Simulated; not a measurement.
**SiO₂ under strain — field gradients at the nuclei**

The cell is a measured structure from the Crystallography Open Database (COD), relaxed with PBE at fixed cell and then changed (z stretched by 2 %, ions relaxed).

```
Si O
1.0
     4.91636    0.00000    0.00000
    -2.45818    4.25769    0.00000
     0.00000    0.00000    5.51657
Si O
3 6
Direct
  0.46936 0.00000 0.66667
  0.00000 0.46936 0.33333
  0.53064 0.53064 0.00000
  0.41133 0.26955 0.78453
  0.73045 0.14178 0.45120
  0.85822 0.58867 0.11786
  0.26955 0.41133 0.21547
  0.14178 0.73045 0.54880
  0.58867 0.85822 0.88214
```

Atoms are numbered from 1 in the order listed; like atoms form one site, named after its first atom.

All values are calculated (DFT, PBE, plane waves and PAW, scalar-relativistic, 420 eV cutoff, Γ-centred 7×7×6 k-points, Fermi–Dirac smearing 0.02 eV), not measured.

Conventions: |V_zz| ≥ |V_yy| ≥ |V_xx|, η = (V_xx − V_yy)/V_zz, C_Q = eQV_zz/h. Directions are in the Cartesian axes of the cell vectors above, for the atom listed; none is given where the gradient is under 0.02 or η is above 0.95.

Task: Give the quadrupolar parameters of the distinct sites.

Result: 

```csv
site,first atom,first shell,V_zz (10²¹ V/m²),η,"direction of V_zz (x, y, z)"
Si,1,4 O at 1.62–1.63 Å,0.83,0.37,1.00 0.00 0.00
O,4,"2 Si at 1.62–1.63 Å, angle 143°",9.53,0.22,-0.33 0.72 0.61
```

At O V_zz runs parallel to the line that joins its two neighbours (within 1°).

Time and hardware: the run behind this (9 atoms in its input) took 14 s of wall time on 4 threads of Intel Xeon Platinum 8259CL (Skylake/Cascade Lake), with a peak memory of 0.56 GiB. Command: `dft run input.yaml --threads 4 --pin off --max-ram 8192MiB --backend cpu --events-out ev --progress --plain --runs-dir out`. The host was shared with other jobs. The program was a development build.
